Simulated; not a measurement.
## CsCl-type TlI

**The experiment.** The Crystallography Open Database holds a cell as deposited of cubic TlI (space group Pm-3m), temperature not stated (1963): a = 4.198 Å, 36.99 Å³/atom.

The computed numbers are results of r²SCAN, scalar-relativistic (no spin polarisation) in a plane-wave PAW code at 500 eV, 6×6×6 k-mesh, Gaussian smearing of 0.05 eV; PAW files: the program's generated set soft_2.

```cif
data_structure
_symmetry_space_group_name_H-M 'Pm-3m'
_symmetry_Int_Tables_number 221
_cell_length_a 4.2450
_cell_length_b 4.2450
_cell_length_c 4.2450
_cell_angle_alpha 90.000
_cell_angle_beta 90.000
_cell_angle_gamma 90.000
_cell_volume 76.49
loop_
_atom_site_label
_atom_site_type_symbol
_atom_site_symmetry_multiplicity
_atom_site_Wyckoff_symbol
_atom_site_fract_x
_atom_site_fract_y
_atom_site_fract_z
_atom_site_occupancy
Tl1 Tl 1 a 0.00000 0.00000 0.00000 1
I1 I 1 b 0.50000 0.50000 0.50000 1
```

The start was a prototype's sites filled with these elements; the Crystallography Open Database holds the compound in this structure.

The cell above was scaled in volume, its shape and atoms being fixed by the lattice's symmetry. Energies are counted from the cell above.

```csv
V (Å³/atom),ΔE (meV/atom),P from the stress (GPa)
36.716,4.21,0.91
37.481,1.02,0.43
38.246,0.00,0.00
39.011,0.90,-0.37
39.776,3.49,-0.71
40.924,10.15,-1.14
```

**Question.** Do the energies and the pressures agree? Compare −ΔE/ΔV between neighbouring points (1 meV/Å³ = 0.1602 GPa) with the mean of their pressures.

**Answer.** 
```json
{"interval (Å³/atom)": "36.72 to 37.48", "−ΔE/ΔV (GPa)": "0.7", "mean P (GPa)": "0.7"}
{"interval (Å³/atom)": "37.48 to 38.25", "−ΔE/ΔV (GPa)": "0.2", "mean P (GPa)": "0.2"}
{"interval (Å³/atom)": "38.25 to 39.01", "−ΔE/ΔV (GPa)": "-0.2", "mean P (GPa)": "-0.2"}
{"interval (Å³/atom)": "39.01 to 39.78", "−ΔE/ΔV (GPa)": "-0.5", "mean P (GPa)": "-0.5"}
{"interval (Å³/atom)": "39.78 to 40.92", "−ΔE/ΔV (GPa)": "-0.9", "mean P (GPa)": "-0.9"}
```
They differ by 0.01 GPa at most.

**Question.** What do the two routes give for V0, B0 and B0′?

**Answer.** A third-order Birch–Murnaghan fit of the energies: V0 = 38.26 Å³/atom, B0 = 20 GPa, B0′ = 5.1. A polynomial of P in ln V, with B = −dP/d ln V at P = 0: V0 = 38.26 Å³/atom, B0 = 20 GPa, B0′ = 5.1.

B0·V0 = 20.0 GPa × 38.26 Å³ = 4.78 eV/atom sets the scale: near the minimum ΔE ≈ ½ B0 V0 x², with x = V/V0 − 1, and a pressure of 0.20 GPa squeezes the volume by about 1 %. At the ends of the curve: x = −4.0 % predicts 3.9 meV/atom and the run gives 4.2; x = +7.0 % predicts 11.6 meV/atom and the run gives 10.1. Compression costs more and expansion less than the parabola says, since the crystal stiffens as it shrinks; B0′ measures that.

**Comparison.** The computed cell (4.245 Å, 38.25 Å³/atom) differs from the database's by +3.4 % in volume, about +1.1 % in length. The static lattice lacks zero-point motion and thermal expansion, roughly 1.6 to 4.1 % in volume at 300 K (room temperature assumed) by Grüneisen's rule, γ·3k_BT/(B0·V0) with γ of 1 to 2.5, so this level's own overestimate is larger than the figure, nearer 5 to 7 %. Spin–orbit coupling, left out, also moves the volume of such heavy elements' compounds.

These numbers lack spin–orbit coupling.

The bulk modulus of 20 GPa marks a soft ionic solid: large, singly charged ions give a weak Madelung attraction per volume, and the repulsion between their closed shells steepens on compression, hence the stiffening. This softness also magnifies small errors in cohesion. The database volume falls between the two most compressed points, where the computed pressure is only 0.91 to 0.43 GPa, so a modest amount of missing attraction would account for the excess volume. Incompletely described dispersion between the very polarisable Tl⁺ and I⁻ ions is one possible source, beside the omitted relativistic term.

At ambient pressure, TlI is orthorhombic at room temperature and turns cubic only on heating. If the deposited cell was measured on the hot phase, the thermal correction, and with it the method's own overestimate, would be larger still. The cubic site symmetry also keeps the Tl 6s² lone pair from becoming stereochemically active, so the smooth minimum shows stability against volume change alone, not against distortion towards the orthorhombic form.

Run times: 6 of the runs behind this (r2SCAN single point; inputs of 2 atoms) took 2.9 to 14 s of wall time each (median 3 s), on 2 threads of Arm Neoverse V1. Launch command: `dft run input.yaml --threads 2 --pin off --max-ram 2662MiB --backend cpu --events-out ev --progress --plain --runs-dir out`. The hosts were shared, and the program was a development build.
